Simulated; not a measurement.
The calculation used DFT PBE, scalar-relativistic, plane waves, PAW. All cells share a 420 eV cutoff and Γ-centred k meshes spaced about 0.3 Å⁻¹ or finer (0.25 for metals, 2π included). No spin polarisation.

Temperature and zero-point effects are left out.

Two relaxed structures of B₄PdRu₂:

1. Space group Immm (No. 71), orthorhombic, a = 3.011 Å, b = 3.452 Å, c = 12.920 Å. B on its first site is surrounded by 3 B at 1.84–1.88 Å, 2 Ru at 2.22 Å and 4 Pd at 2.48 Å; around B on its second site lie 2 B at 1.84 Å, 1 Ru at 2.12 Å, 4 Ru at 2.32 Å and 2 Pd at 2.64 Å; Ru has 7 B at 2.12–2.32 Å and 2 Pd at 2.78 Å; Pd has 8 B at 2.48 Å, 4 B at 2.64 Å and 4 Ru at 2.78 Å.

2. Space group I4/mmm (No. 139), tetragonal, a = 4.950 Å, c = 5.533 Å. B is surrounded by 2 B at 1.75 Å, 1 Pd at 2.26 Å and 4 Ru at 2.29 Å; around Ru lie 8 B at 2.29 Å, 2 Ru at 2.77 Å and 4 Pd at 2.84 Å; Pd has 4 B at 2.26 Å and 8 Ru at 2.84 Å.

Task: Which is lower in energy, and by how much?

Result: Cell 2 is lower, by 38 meV/atom. Cell 1 has space group Immm (No. 71), 9.6 Å³/atom and no gap on its mesh; cell 2 has space group I4/mmm (No. 139), 9.7 Å³/atom and no gap. Counting B atoms around Pd and Ru (those within 1.25 times the shortest such distance or 1.15 times the sum of covalent radii), cell 1 has Ru 7, Pd 12 and cell 2 has Ru 8, Pd 4. Cell 1 holds B–B chains (shortest 1.84 Å); cell 2 holds B–B units of three or more atoms (shortest 1.75 Å). Both come from trial cells of a structure search, whose lowest cell (P3m1, 10.0 Å³/atom) lies 65 meV/atom below the lower of the two.

Trial moments fell under 0.15 μB along the way in Immm and I4/mmm; another start might hold them. With atoms moved at random, cell 2 came back. Cell 1 had no clear such test and can be a saddle point. Some types were kept out of the candidates beforehand, so the set may lack a known form.

Wall-clock times with 7 atoms in the input, where recorded: PBE single point (2 runs), 14 to 46 s each; PBE cell relaxation (3 runs), 52 s to 4.8 min each. They ran on one thread of Intel Xeon Platinum 8375C (Ice Lake). Launch command: `dft run input.yaml --threads 1 --pin off --max-ram 2560MiB --backend cpu --events-out ev --progress --plain --runs-dir out`. This isn't a like-for-like benchmark. The hosts were shared, so the times are rough. The program was a development build.
